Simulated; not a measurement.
The elements of this relaxed trial crystal are hidden behind letters.

```
lattice vectors (Å)
   3.1424    0.0000    0.0000
  -1.5712    2.7214    0.0000
   0.0000    0.0000    3.5239
fractional positions
X 0.0000 0.0000 0.0000
Z 0.3333 0.6667 0.5000
Z 0.6667 0.3333 0.5000
```

These are results of an electronic-structure code, DFT PBE, scalar-relativistic, plane waves, PAW, not measurements. Cutoff 420 eV, Γ-centred 18×18×14 mesh (3-atom cell), Gaussian smearing of 0.10 eV, no spin polarisation.

- Space group: P6/mmm (No. 191)
- Conventional cell: a = 3.142 Å, c = 3.524 Å
- Volume per atom: 10.04 Å³
- Density: 3.67 g/cm³
- Energy over the elements: −0.84 eV/atom
- Gap on the 18×18×14 mesh of the 3-atom cell: 0 eV (a metal)

Energies are uncorrected and count from the elements' standard states at the same level.

**Question.** X is a d-block element of period 4 and Z is a p-block element of period 2. Which elements are they?

**Answer.** X = Sc, Z = B, so the formula is ScB2, here in the AlB2 type. Density times volume gives a mean mass of 3.67 × 10.04/1.6605 = 22.2 u per atom, and this set has 22.2 u. Among the elements that the hints allow, noble gases aside, only these give it. Sc has 12 B at 2.53 Å; B has 3 B at 1.81 Å and 6 Sc at 2.53 Å.

A later test with randomly moved atoms came back to the same energy, though modes that don't fit the test's cell weren't probed.

Wall-clock times with 3 to 6 atoms in the input, where recorded: PBE single point (2 runs), 4.8 to 6.5 s each; PBE cell relaxation (2 runs), 46 to 49 s each. They ran on one thread of Intel Xeon at 2.7 GHz. The times give a sense of scale, and aren't a controlled comparison. The hosts were shared, so the times are rough. The program was a development build.
